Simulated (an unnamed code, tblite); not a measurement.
Sr$_{2}$SnSe$_{3}$: GFN1-xTB, run from Python

These are simulated results from tblite 0.8.0, not measurements. The cell was built from a prototype and was relaxed with r2SCAN in plane waves (unnamed code). It may be hypothetical. All runs are without spin polarisation.

It is tetragonal, I4/mmm (No. 139); conventional cell a = 4.380 Å, c = 18.659 Å, 29.83 Å³ an atom. Sn is surrounded by 6 Se at 3.08–3.10 Å; Se is surrounded by 1 Sn at 3.08 Å and 5 Sr at 3.10–3.18 Å; Sr is surrounded by 6 Se at 3.08–3.18 Å; Se is surrounded by 2 Sr at 3.08 Å and 4 Sn at 3.10 Å.

tblite solves periodic systems at the zone centre alone, so the script builds a cluster of 2×2×1 conventional cells (48 atoms), which folds in a coarse mesh of k points.

Input script:

```python
import json
from ase import Atoms
from ase.build import make_supercell
from ase.units import Bohr, GPa, Hartree
from tblite.interface import Calculator

atoms = Atoms(['Sn', 'Se', 'Sr', 'Se', 'Sr', 'Se'],
              cell=[[-2.18984668, 2.18984668, 9.32930772], [2.18984668, -2.18984668, 9.32930772], [2.18984668, 2.18984668, -9.32930772]],
              scaled_positions=[[0.0, 0.0, 0.0], [0.835003473, 0.835003473, 0.0], [0.335191498, 0.335191498, 0.0], [0.164996527, 0.164996527, 0.0], [0.664808502, 0.664808502, 0.0], [0.5, 0.5, 0.0]],
              pbc=True)
cluster = make_supercell(atoms, [[0, 2, 2], [2, 0, 2], [1, 1, 0]])
calc = Calculator('GFN1-xTB', cluster.numbers, cluster.positions / Bohr, lattice=cluster.cell[:] / Bohr, periodic=cluster.pbc)
calc.set('temperature', 0.02 / Hartree)
calc.set('max-iter', 150)
res = calc.singlepoint()
levels = res.get('orbital-energies') * Hartree
nv = round(res.get('orbital-occupations').sum() / 2)
cells = len(cluster) // len(atoms)
out = {'energy_per_cell': res.get('energy') * Hartree / cells, 'homo': levels[nv - 1], 'lumo': levels[nv],
       'stress': (-res.get('virial') * Hartree / cluster.get_volume() / GPa).tolist(), 'charges': res.get('charges')[:len(atoms)].tolist(), 'electrons': 2 * nv / cells}
json.dump(out, open('results.json', 'w'))
for key, value in out.items():
    print(key, value)
```

Command: `python run.py`.

What it printed:

```
------------------------------------------------------------
  cycle        total energy    energy error   density error
------------------------------------------------------------
      1     -106.2115570972  -1.0589705E+02   7.5695331E-01
      2      4073.403516124   4.1796151E+03   1.8634423E+00
      3      1967.913570137  -2.1054899E+03   1.1628914E+00
      4      3243.612716984   1.2756991E+03   1.5080334E+00
      5      167.1064217188  -3.0765063E+03   6.5952845E-01
      6      281.2636013987   1.1415718E+02   5.9030684E-01
      7      60.44527095265  -2.2081833E+02   4.5962757E-01
      8      74.23807830079   1.3792807E+01   4.2172986E-01
      9      21.35108145950  -5.2886997E+01   3.6734280E-01
     10     -89.53459263547  -1.1088567E+02   1.5479841E-01
     11     -78.83453923862   1.0700053E+01   1.8177350E-01
     12     -104.6278943040  -2.5793355E+01   9.1642779E-02
     13     -106.0141745390  -1.3862802E+00   8.1514061E-02
     14     -108.8539173903  -2.8397429E+00   6.0171418E-02
     15     -110.7762545542  -1.9223372E+00   4.5039597E-02
     16     -108.8443250612   1.9319295E+00   5.6769221E-02
     17     -112.6878603284  -3.8435353E+00   7.2395409E-03
     18     -112.7395994362  -5.1739108E-02   4.2824355E-03
     19     -112.7475589849  -7.9595488E-03   2.6582402E-03
     20     -112.7516030808  -4.0440958E-03   1.2449051E-03
     21     -112.7524563942  -8.5331346E-04   6.0014267E-04
     22     -112.7526143150  -1.5792078E-04   1.8295538E-04
     23     -112.7526166461  -2.3310862E-06   5.9153939E-05
     24     -112.7526167783  -1.3220580E-07   6.1635600E-05
     25     -112.7526169144  -1.3615281E-07   4.4746816E-05
     26     -112.7526176640  -7.4958687E-07   1.9723715E-05
------------------------------------------------------------

energy_per_cell -383.51937556417414
homo 38.59038984143274
lumo 39.74823204436814
stress [[-9.767452127575954, 0.00014626715696207756, -0.0003919835725637068], [0.00014626715696213668, -9.767452127574403, -0.0003919835726333729], [-0.000391983572563675, -0.00039198357263335186, -16.807527797116585]]
charges [0.1866678935807406, -0.7310385800766779, 0.8781363372039875, -0.7306984591471903, 0.8780092667558865, -0.4903033252195223]
electrons 26.0
```

The cycle table is in hartree for the whole cluster, and the lines after it are in eV (the energy for one cell). The printed stress is in GPa and positive in compression, and the pressure is its mean diagonal.

GFN1-xTB gives a gap of 1.16 eV. On the same cell, plane-wave PBE (unnamed code, 8×8×8 k points and the special points) gives a gap of 0.67 eV and r2SCAN a gap of 0.82 eV; on shared hosts these took about 33 and 62 core-seconds on the 6-atom cell. Spin-orbit coupling, left out in all these runs, can cut or reorder the gap by tenths of an eV, up to about 1 eV with Pb or Bi. xTB was fitted to molecules, so gaps, charges and pressures of solids can be far off, and the gap also depends on the size of the cluster.

The same script was run on cells scaled at fixed shape and fractional coordinates:

| volume (Å³/atom) | energy (meV/atom) | pressure (GPa, positive in compression) | gap (eV) |
| --- | --- | --- | --- |
| 26.25 | -246.6 | -9.51 | 1.23 |
| 28.04 | -130.5 | -11.15 | 1.20 |
| 29.83 | 0.0 | -12.11 | 1.16 |
| 31.61 | 138.5 | -12.61 | 1.11 |
| 33.40 | 277.7 | -12.15 | 1.06 |

The minimum lies beyond the smallest of these volumes.

xTB was fitted mostly to molecules, and a small cluster samples few k points, so gaps, pressures and kinks along a curve can be far from a solid's.

No spin-orbit coupling is included; it can move band edges with weight on the heavy atoms by tenths of an eV.
